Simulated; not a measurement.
An input:

```yaml
crystal:
  lattice:
    - [3.3515577165, 0.0, 0.0]
    - [0.0, 3.3515577165, 0.0]
    - [0.0, 0.0, 4.7136909528]
  atoms:
    - { symbol: Ce, position: [1.0, 0.0, 0.0], spin: 1.0, spin_axis: [0, 0, 1] }
    - { symbol: Ce, position: [0.5, 0.5, 0.5], spin: -1.0, spin_axis: [0, 0, 1] }
hamiltonian:
  xc: pbe
  pseudopotentials:
    kind: paw_fr
    paw:
      Ce: "pseudopotentials/Ce.paw"
basis:
  ecutwfc: 420
  fft_grid_basis: typed
kpoints:
  mp_grid: { grid: [9, 9, 7], shift: [0, 0, 0] }
magnetization:
  noncollinear: true
  spin_orbit: true
scf:
  occupations: { method: fermi_dirac, width: 0.05 }
```

Output

```
band count auto-derived: 62, from the close of a first SCF at 32 (N_el = 24.0; filled up to band 24; 32 by the electrons, moments and atoms)
Engine: dft, x86_64-unknown-linux-gnu
Pseudopotentials: kind: paw_fr
Pseudopotential: Ce, paw_fr, valence charge 12, recommended cutoff 420 eV (normal) 
Functional definition: PBE
  parameter kappa = 0.804
  parameter beta = 0.06672455060314922
  exchange = pbe_x(kappa = kappa, mu = beta*pi^2/3)
  correlation = pbe_c(beta = beta)
Crystal: 2 atoms, lattice volume = 52.949 Å³
Basis set: ecut = 420 eV, 1055 PW (Γ)
Bands: 32, of which v1, the nominal top of the filled ones, is band 24 counted from 1 (23 counted from 0)
Symmetry: 16 space group operations + 16 with time reversal
Magnetic group: BNS 128.410 (UNI 1070), of the structure as read, at distance tolerance 3.8e-5 Å
k-points: 60 of 567
Projection manifold: j_resolved (fully-relativistic pseudo-atomic orbitals)
Non-local potential: Ce, projectors of the file, l = 0: 3, l = 1: 4, l = 2: 4, l = 3: 6
PAW form: soft (Blöchl's): semilocal exchange-correlation on the pseudo side does not see the compensation charge
PAW one-centre angular grid: Ce, 590 points (default); XC on 64 Gauss nodes
Initial density: superposition of atomic densities (chi_scale 0.1, normalization cell)
Starting moments: Σ|m| = 2 μB on 2 of 2 sites
Initial wavefunctions: pseudopotential atomic-orbital guess
Functional: x = pbe(κ = 0.804, μ = 0.2195149727645171), c = pbe(β = 0.06672455060314922)
SCF iter   1: F=—  HF=-13170.256623 eV  |F-HF|=—  |Δ(HF+E_count)|=         —  Δρ=2.55e-1  dr2=2.21e1  dr2_m=3.36e-1  ethr=3.10e-3  |M|=1.50e-17 ∫|m|=3.42e-1 μB  |m|>n=0.0e0 m-floor=0.0e0 τ_xc=0.0e0 mc-row=0.0e0  β_m=0.30  ⟨swp⟩=6.0  Hψ=12763  notcnv=0
spin=Noncollinear: Kerker preconditioning applied to the charge; magnetization (m_x, m_y, m_z) channels mix plain (no charge-response kernel on spin).
SCF iter   2: F=—  HF=-13164.610551 eV  |F-HF|=—  |Δ(HF+E_count)|=    5.65e0  Δρ=1.65e-1  dr2=8.56e0  dr2_m=1.64e-1  ethr=3.10e-3  |M|=4.46e-18 ∫|m|=3.21e-1 μB  |m|>n=0.0e0 m-floor=0.0e0 τ_xc=5.8e-5 mc-row=0.0e0  β_m=0.30  ⟨swp⟩=8.7  Hψ=7726  notcnv=0  defer=26
SCF iter   3: F=—  HF=-13167.568214 eV  |F-HF|=—  |Δ(HF+E_count)|=    2.96e0  Δρ=3.68e-1  dr2=6.26e1  dr2_m=1.94e0  ethr=3.10e-3  |M|=1.48e-16 ∫|m|=1.92e0 μB  |m|>n=0.0e0 m-floor=0.0e0 τ_xc=6.3e-5 mc-row=0.0e0  β_m=1.00  ⟨swp⟩=12.9  Hψ=14909  notcnv=0  defer=169
SCF iter   4: F=—  HF=-13162.880402 eV  |F-HF|=—  |Δ(HF+E_count)|=    4.69e0  Δρ=7.15e-2  dr2=1.43e0  dr2_m=3.65e-1  ethr=3.10e-3  |M|=2.42e-17 ∫|m|=3.99e-1 μB  |m|>n=0.0e0 m-floor=0.0e0 τ_xc=1.2e-2 mc-row=0.0e0  β_m=0.30  ⟨swp⟩=5.5  Hψ=10371  notcnv=1
SCF iter   5: F=—  HF=-13163.385314 eV  |F-HF|=—  |Δ(HF+E_count)|=   5.05e-1  Δρ=7.36e-2  dr2=2.51e0  dr2_m=1.46e-1  ethr=3.10e-3  |M|=8.93e-18 ∫|m|=2.88e-1 μB  |m|>n=0.0e0 m-floor=0.0e0 τ_xc=6.8e-3 mc-row=0.0e0  β_m=0.30  ⟨swp⟩=6.7  Hψ=4937  notcnv=0  defer=231
...
SCF 2 converged in 6 iterations: F = -13162.997662 eV  dr2 = 2.86e-10
SCF converged after 23 iterations (17 of them on 32 bands)
Magnetization: |M| = 0.0000 μB,  M = (+0.0000, -0.0000, +0.0000) μB
Absolute magnetization: 0.0000 μB (∫|m|, with the PAW one-centre terms)
  site 0: m = (+0.0000, +0.0000, -0.0000) μB, |m| = 0.0000 μB  (R = 1.38 Å)
  site 1: m = (-0.0000, -0.0000, +0.0000) μB, |m| = 0.0000 μB  (R = 1.38 Å)
Free energy (F): -13162.997662 eV
Harris-Foulkes:  -13162.997662 eV  (|F-HF|=2.49e-10)
Internal energy: -13162.956139 eV  (E = F + TS)
E sigma→0 (E₀):  -13162.976900 eV
Entropy (-TS):   -0.041523 eV (-20.762 meV/atom)
Fermi energy:    16.380523 eV
--- Per-component energies (eV) ---
  E_band       = 41.134129
  E_kinetic    = 748.836442
  E_local      = -608.497905  (includes V_loc(G=0)·N_el)
  E_nonlocal   = -83.445908
  E_hartree    = 206.442046
  E_xc         = -448.468966
  E_vxc        = -498.713638  (∫ρ·V_xc dr)
  E_paw        = -10968.364151  (= ΣΔE_a)
  E_vpaw       = 70.070688  (= ΣTr[D̂ρ^β])
  E_aug_tail   = 0.000000  (compensation charges beyond the density's cutoff)
  E_ewald      = -2009.457697
  E_smearing   = -0.041523  (= −TS)
  E_closure    = 0.000000  (closes the sum)
  Σ components = -13162.997662   (vs F -13162.997662, Δ=0.00e0)
--- Band table (eV; the first three rows and the last of 60) ---
  k-point 0: bands = ["-18.3454", "-18.3454", "-17.6339", "-17.6339", "-3.1524", "-3.1524", "-1.6291", "-1.6291", "-0.7225", "-0.7225", "0.2109", "0.2109", "1.3432", "1.3432", "1.3444", "1.3444", "13.5025", "13.5025", "13.5028", "13.5028", "14.1568", "14.1568", "16.1871", "16.1871", "16.7040", "16.7040", "16.7118", "16.7118", "16.8644", "16.8644", "16.9256", "16.9256", "16.9334", "16.9334", "16.9509", "16.9509", "17.1669", "17.1669", "17.3156", "17.3156", "17.3830", "17.3830", "17.3989", "17.3989", "17.5326", "17.5326", "17.6195", "17.6195", "17.6205", "17.6205", "18.0082", "18.0082", "18.0444", "18.0444", "18.1862", "18.1862", "21.4454", "21.4454", "21.5601", "21.5601", "23.6618", "23.6618"]
  k-point 1: bands = ["-18.3125", "-18.3125", "-17.6717", "-17.6717", "-3.0756", "-3.0756", "-1.7031", "-1.7031", "-0.6488", "-0.6488", "0.2612", "0.2612", "1.1989", "1.1989", "1.2802", "1.2802", "13.6863", "13.6863", "13.8152", "13.8152", "14.2460", "14.2460", "16.0922", "16.0922", "16.6870", "16.6870", "16.7193", "16.7193", "16.8808", "16.8808", "16.9247", "16.9247", "16.9340", "16.9340", "16.9573", "16.9573", "17.1669", "17.1669", "17.3077", "17.3077", "17.3644", "17.3644", "17.3951", "17.3951", "17.4079", "17.4079", "17.4416", "17.4416", "17.5632", "17.5632", "18.0159", "18.0159", "18.3825", "18.3825", "18.4673", "18.4673", "21.1715", "21.1715", "21.5788", "21.5788", "22.9789", "22.9789"]
  k-point 2: bands = ["-18.2192", "-18.2192", "-17.7762", "-17.7762", "-2.8611", "-2.8611", "-1.9111", "-1.9111", "-0.4311", "-0.4311", "0.4047", "0.4047", "0.8260", "0.8260", "1.1082", "1.1082", "14.1958", "14.1958", "14.5046", "14.5046", "14.6064", "14.6064", "15.8056", "15.8056", "16.5839", "16.5839", "16.7625", "16.7625", "16.8983", "16.8983", "16.9483", "16.9483", "16.9690", "16.9690", "16.9730", "16.9730", "17.1551", "17.1551", "17.2302", "17.2302", "17.2671", "17.2671", "17.2901", "17.2901", "17.3127", "17.3127", "17.4412", "17.4412", "17.4531", "17.4531", "17.8069", "17.8069", "19.1208", "19.1208", "19.2314", "19.2314", "20.3236", "20.3236", "21.5149", "21.5149", "21.9513", "21.9513"]
  k-point 59: bands = ["-17.6543", "-17.6543", "-17.6491", "-17.6491", "-3.0169", "-3.0169", "-3.0115", "-3.0115", "-0.7622", "-0.7622", "-0.7323", "-0.7323", "-0.0452", "-0.0452", "-0.0413", "-0.0413", "15.0141", "15.0141", "15.1387", "15.1387", "16.1077", "16.1077", "16.2735", "16.2735", "16.5683", "16.5683", "16.6367", "16.6367", "16.7101", "16.7101", "16.7616", "16.7616", "16.9598", "16.9598", "16.9684", "16.9684", "17.1895", "17.1895", "17.1967", "17.1967", "17.3619", "17.3619", "17.3667", "17.3667", "17.4460", "17.4460", "17.4461", "17.4461", "17.7327", "17.7327", "17.7665", "17.7665", "18.6462", "18.6462", "18.7851", "18.7851", "20.9163", "20.9163", "21.0190", "21.0190", "24.6549", "24.6549"]
```

The f occupation was not exhaustively searched.

Timing: the run behind this (2 atoms in its input) needed 36 s (wall time) on 4 threads (processor not recorded). The program was a development build.
